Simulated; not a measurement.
# HgSe (F-43m): levels without and with spin-orbit coupling, by script

Program: an electronic-structure code through its Python package. The levels of theory stand in the script. These are calculated values, not measurements.

## Step 1: The structure

The structure is cubic, space group F-43m (No. 216). Conventional cell: a = 6.078 Å, b = 6.078 Å, c = 6.078 Å, α = 90.00°, β = 90.00°, γ = 90.00°. Hg (site symmetry -43m) has 4 Se at 2.63 Å as nearest neighbours. Se (site symmetry -43m) is surrounded by 4 Hg at 2.63 Å.

The script holds or builds the structure itself.

## Step 2: The code

Contents of soc_hgse.py:

```python
"""Levels of HgSe without and with spin-orbit coupling."""

import logging
import sys
import warnings

import dft as az

logging.basicConfig(stream=sys.stdout, format="%(name)s: %(message)s")
log = logging.getLogger("hgse")
log.setLevel(logging.INFO)

XC = "PBE"
KMESH = (6, 6, 6)
OCCUPATIONS = "fixed"
SCF_TOL = 1e-07

warnings.simplefilter("ignore", az.DeckWarning)

crystal = (
    az.Lattice.of((0.0, 3.039, 3.039), (3.039, 0.0, 3.039), (3.039, 3.039, 0.0))
    .atom("Hg", (0.0, 0.0, 0.0))
    .atom("Se", (0.25, 0.25, 0.25))
)

model = (
    crystal.calculation()
    .functional(XC)
    .kpoints(*KMESH)
    .occupations(OCCUPATIONS)
    .scf(tolerance=SCF_TOL)
    .band_table()
)
for label, variant in (("scalar-relativistic", model), ("spin-orbit", model.spin(soc=True))):
    rep = variant.run(threads=1, pin="off").report
    zero = rep["band_edges_ev"][0] if rep.get("band_edges_ev") else rep["fermi_energy_ev"]
    near = [round(e - zero, 3) for e in rep["eigenvalues_ev"][0] if abs(e - zero) < 2]
    print(label)
    print("  band edges (eV):", [round(e, 3) for e in rep.get("band_edges_ev") or []] or "none reported")
    print("  levels at k =", rep["kpoints_frac"][0], "within 2 eV of the zero:", near)
```

## Step 3: What the engine is handed

The engine receives this input (first run):

```yaml
crystal:
  lattice:
    - [0.0, 3.039, 3.039]
    - [3.039, 0.0, 3.039]
    - [3.039, 3.039, 0.0]
  atoms:
    - { symbol: Hg, position: [0.0, 0.0, 0.0] }
    - { symbol: Se, position: [0.25, 0.25, 0.25] }
kpoints:
  mp_grid:
    grid: [6, 6, 6]
hamiltonian:
  xc: pbe
scf:
  convergence:
    dr2_threshold: 1.0e-07
  occupations:
    method: fixed
output:
  eigenvalues: true
```

## Step 4: Running it

The run is started by

```sh
$ python soc_hgse.py
```

**Question.** How long does this script take on 1 thread of Intel Xeon 6975P-C (Granite Rapids), shared host, and how much memory does it need?

About 8.2 s, with a peak of 0.55 GiB.
